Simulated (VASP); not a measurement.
A run of VASP 6.6.1 is set up as follows.

File INCAR:

```
  ALGO = Fast
  EDIFF = 1E-6
  EDIFFG = -0.005
  ENCUT = 600
  GGA = PE
  IBRION = 2
  ISIF = 3
  ISMEAR = -1
  LASPH = True
  LCHARG = False
  LREAL = False
  LWAVE = False
  NELM = 60
  NSW = 80
  PREC = Accurate
  SIGMA = 0.02
```

KPOINTS

```
k-points
0
Gamma
  10 10 10
```

File POSCAR:

```
TlH
1.0
    0.0000000000      1.8273460000      1.8273460000
    1.8273460000      0.0000000000      1.8273460000
    1.8273460000      1.8273460000      0.0000000000
Tl H
1 1
Direct
    0.0000000000      0.0000000000      0.0000000000
    0.5000000000      0.5000000000      0.5000000000
```

Potentials or basis: VASP PAW PBE potentials, release 64 (Tl_d, H).

Command:

```bash
$ cat potpaw_PBE.64/Tl_d/POTCAR potpaw_PBE.64/H/POTCAR > POTCAR
$ mpirun -np 1 vasp_std > vasp.out
```

Task: Predict the relaxed cell.

Result: a = 3.709 Å, b = 3.709 Å, c = 3.709 Å, α = 60.00°, β = 60.00°, γ = 60.00°.

Task: Predict the space group after relaxing (to 0.05 Å).

Result: Fm-3m (No. 225).

Task: Estimate the band gap on the k mesh.

Result: None (metal or under the smearing width).

Task: Predict the relaxed volume.

Result: 18.05 Å³/atom.

Final structure:
```
CELL_PARAMETERS angstrom
0.00000 2.62293 2.62293
2.62293 0.00000 2.62293
2.62293 2.62293 0.00000
ATOMIC_POSITIONS crystal
Tl 0.00000 0.00000 0.00000
H 0.50000 0.50000 0.50000
```

Caveat: the volume moved by over 15 % at a fixed basis, so the end points are rough. The run has no spin-orbit coupling, so splittings on Tl are missing.

The PBE cell relaxation behind this (2 atoms in its input) took 73 s of wall time on one MPI rank of Intel Xeon Platinum 8375C (Ice Lake). The host was shared with other jobs, which can slow a run.
